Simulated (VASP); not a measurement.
**A VASP 6.6.1 single-point calculation on BaO**

INCAR

```
LCHARG = .FALSE.
ENCUT = 520
ISMEAR = -1
NELM = 76
NBANDS = 15
IBRION = -1
GGA = AM
SIGMA = 0.02
NSW = 0
AMIX = 0.4
ISIF = 2
LWAVE = .FALSE.
LASPH = .TRUE.
IMIX = 1
PREC = Accurate
LREAL = .FALSE.
EDIFF = 1E-7
```

KPOINTS

```
KPOINTS created by Atomic Simulation Environment
0
Gamma
8 8 8
0 0 0
```

POSCAR

```
Ba O
 1.0000000000000000
     0.0344438548000000    2.7786671095000002    2.7786671095000002
     2.7786671095000002    0.0344438548000000    2.7786671095000002
     2.7786671095000002    2.7786671095000002    0.0344438548000000
 Ba  O
   1   1
Cartesian
  0.0000000000000000  0.0000000000000000  0.0000000000000000
  2.7958890368999989  2.7958890368999989  2.7958890368999989
```

The recommended PBE PAW datasets give the neutral cell 16 valence electrons.

Command

```
mpirun -np 1 vasp_std
```

OSZICAR

```
N       E                     dE             d eps       ncg     rms          rms(c)
DAV:   1     0.800386985987E+02    0.80039E+02   -0.77460E+03  1950   0.979E+02
DAV:   2    -0.102101087688E+02   -0.90249E+02   -0.79836E+02  2775   0.199E+02
DAV:   3    -0.141893746490E+02   -0.39793E+01   -0.39558E+01  2441   0.425E+01
DAV:   4    -0.142338717270E+02   -0.44497E-01   -0.44487E-01  2393   0.465E+00
DAV:   5    -0.142347371294E+02   -0.86540E-03   -0.86540E-03  2370   0.558E-01    0.904E+00
DAV:   6    -0.121685718196E+02    0.20662E+01   -0.75522E+00  2069   0.205E+01    0.621E+00
DAV:   7    -0.119860015601E+02    0.18257E+00   -0.97234E-01  2132   0.756E+00    0.178E+00
DAV:   8    -0.119302694651E+02    0.55732E-01   -0.16935E-01  2426   0.332E+00    0.174E+00
DAV:   9    -0.119250999283E+02    0.51695E-02   -0.41656E-02  2167   0.163E+00    0.661E-01
DAV:  10    -0.119249176168E+02    0.18231E-03   -0.75313E-03  2447   0.717E-01    0.563E-01
...
DAV:  19    -0.119283496176E+02   -0.12023E-04   -0.34710E-06  2076   0.126E-02    0.810E-03
DAV:  20    -0.119283557556E+02   -0.61380E-05   -0.17865E-06  2104   0.894E-03    0.543E-03
DAV:  21    -0.119283588802E+02   -0.31246E-05   -0.91598E-07  2076   0.636E-03    0.367E-03
DAV:  22    -0.119283604657E+02   -0.15855E-05   -0.46967E-07  2089   0.452E-03    0.250E-03
DAV:  23    -0.119283612678E+02   -0.80217E-06   -0.24042E-07  2096   0.322E-03    0.171E-03
DAV:  24    -0.119283616720E+02   -0.40414E-06   -0.12128E-07  1937   0.229E-03    0.118E-03
DAV:  25    -0.119283618744E+02   -0.20247E-06   -0.64324E-08  1652   0.168E-03    0.821E-04
DAV:  26    -0.119283619754E+02   -0.10094E-06   -0.34713E-08  1598   0.123E-03    0.573E-04
DAV:  27    -0.119283620255E+02   -0.50093E-07   -0.17122E-08  1521   0.879E-04
   1 F= -.11928362E+02 E0= -.11928362E+02  d E =-.699819E-11
```

From OUTCAR

```
k-points           NKPTS =     65   k-points in BZ     NKDIM =     65   number of bands    NBANDS=     15

   NELECT =      16.0000    total number of electrons

   dimension x,y,z NGX =    30 NGY =   30 NGZ =   30
   dimension x,y,z NGXF=    60 NGYF=   60 NGZF=   60

  energy-cutoff  :      520.00
  volume of cell :       42.11
      direct lattice vectors                 reciprocal lattice vectors
     0.034443855  2.778667110  2.778667110    -0.183323228  0.181078611  0.181078611
     2.778667110  0.034443855  2.778667110     0.181078611 -0.183323228  0.181078611
     2.778667110  2.778667110  0.034443855     0.181078611  0.181078611 -0.183323228

 k-points in reciprocal lattice and weights: KPOINTS created by Atomic Simulation Env
   0.00000000  0.00000000  0.00000000       0.002
   0.12500000  0.00000000  0.00000000       0.012
   0.25000000  0.00000000  0.00000000       0.012
   0.37500000  0.00000000  0.00000000       0.012
   0.50000000  0.00000000  0.00000000       0.006
   0.12500000  0.12500000  0.00000000       0.012
   0.25000000  0.12500000 -0.00000000       0.023
   0.37500000  0.12500000 -0.00000000       0.023
   ...

 E-fermi :   2.2718

 k-point     1 :       0.0000    0.0000    0.0000
  band No.  band energies     occupation
      1     -24.0499      2.00000
      2     -13.0308      2.00000
      3      -8.5379      2.00000
      4      -8.5065      2.00000
      5      -8.5065      2.00000
      6       1.4817      2.00000
      7       1.4987      2.00000
      8       1.4987      2.00000
      9       5.3988      0.00000
     10       6.3844      0.00000
     11       6.5977      0.00000
     12       6.5977      0.00000
     13       8.8055      0.00000
     14       8.8055      0.00000
     15      11.8121      0.00000

 k-point     2 :       0.1250    0.0000    0.0000
  band No.  band energies     occupation
      1     -24.0115      2.00000
      2     -13.1440      2.00000
      3      -8.5518      2.00000
      4      -8.5456      2.00000
      5      -8.5284      2.00000
      6       1.1530      2.00000
      7       1.2691      2.00000
      8       1.2961      2.00000
      9       6.0507      0.00000
     10       6.4266      0.00000
     11       6.7111      0.00000
     12       6.9026      0.00000
     13       9.2114      0.00000
     14       9.2132      0.00000
     15      12.8073      0.00000

 k-point     3 :       0.2500    0.0000    0.0000
  band No.  band energies     occupation
      1     -23.9167      2.00000
      2     -13.4178      2.00000
      3      -8.6329      2.00000
      4      -8.5844      2.00000
      5      -8.5801      2.00000
      6       0.5103      2.00000
      7       0.8140      2.00000
      8       0.8653      2.00000
      9       6.3255      0.00000
     10       7.4896      0.00000
     11       7.6742      0.00000
     12       7.7277      0.00000
     13      10.2159      0.00000
     14      10.2193      0.00000
     15      14.9383      0.00000

 ...

  Total        0.3413537      0.3413537      0.3413537     -0.1218721     -0.1218721     -0.1218721
  in kB       12.9875243     12.9875243     12.9875243     -4.6368840     -4.6368840     -4.6368840
  external PRESSURE =      12.9875243 kB  Pullay stress =       0.0000000 kB

 POSITION                                       TOTAL-FORCE (eV/Angst)
 -----------------------------------------------------------------------------------
      0.00000      0.00000      0.00000        -0.000000      0.000000      0.000000
      2.79589      2.79589      2.79589         0.000000     -0.000000     -0.000000
 -----------------------------------------------------------------------------------
    total drift:                                0.000000      0.000000      0.000000

  FREE ENERGIE OF THE ION-ELECTRON SYSTEM (eV)
  ---------------------------------------------------
  free  energy   TOTEN  =       -11.9283620255 eV

  energy  without entropy=      -11.9283620255  energy(sigma->0) =      -11.92836203
```

It converged. Results: gap between bands v and c on the k mesh 1.92 eV; least direct gap on the k mesh 1.92 eV; pressure 1.3 GPa. Band v is the last that the valence electrons fill when counted band by band, and c is the next.

On sound settings PBE gives a gap of 1.94 eV on its mesh and a pressure of 3.8 GPa for the intended cell.

The run took about 64 s on one core of a shared host (Intel Xeon Platinum 8488C) and held 0.19 GiB at most.
